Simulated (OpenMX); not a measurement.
The system is CuO.

```
Cu O
1.0
     2.55255    0.00000    0.00000
     0.00000    2.55255    0.00000
     0.00000    0.00000    2.55255
Cu O
1 1
Direct
  0.00000 0.00000 0.00000
  0.50000 0.50000 0.50000
```

Measurements of this composition are mostly on another form, of space group No. 15.

| Quantity | Value |
| --- | --- |
| Program | OpenMX 3.8.5 |
| Task | single point |
| Functional | PBE |
| Potentials or basis | OpenMX 2013 PBE set, Cu6.0H-s3p2d2, O6.0-s2p2d1, grid cutoff 500 Ry |
| k mesh | 11 × 11 × 11 |
| Occupations | fermi-dirac, width 0.05 eV |
| Spin | no spin polarisation |

On this cell: pressure 23.3 GPa; largest force zero by symmetry; band gap on the k mesh none (metal or under the smearing width).

The same run follows on a disturbed copy (atoms moved at random, drawn with an rms of 0.05 Å):

```
Cu O
1.0
     2.55255    0.00000    0.00000
     0.00000    2.55255    0.00000
     0.00000    0.00000    2.55255
Cu O
1 1
Direct
  0.01289 0.00275 0.99633
  0.48376 0.50227 0.50036
```

**Question.** What does the disturbed cell give?

**Answer.** The energy (extrapolated to zero smearing) moves by +3.6 meV/atom; pressure 24.0 GPa; largest force 0.200 eV/Å; band gap on the k mesh none (metal or under the smearing width).

Forces on the atoms (eV/Å):
```
Cu  -0.198  0.021  0.020
O    0.188  0.002 -0.029
```

The forces don't sum to zero, so they hold noise of the program's grid.

Caveats: the basis of atomic orbitals isn't converged, which shifts pressures, moduli and gaps; an odd number of electrons without spin polarisation forces a metal; a magnetic or distorted state may lie lower; the run has no spin polarisation; semilocal functionals often make such compounds metallic where correlation or magnetic order opens a gap, which also shifts bond lengths; so large a pressure means that the cell lies far from this level's equilibrium, or that cutoff or potentials fall short (some runs).

Of two timed runs behind this (PBE single point; inputs of 2 atoms), the shorter needed 3.7 min of wall time and the longer 4.3 min, on one thread of Intel Xeon Platinum 8488C (Sapphire Rapids). Launch command: `openmx CuO.dat -nt 1 > CuO.std`. The hosts were shared, so the times are rough.
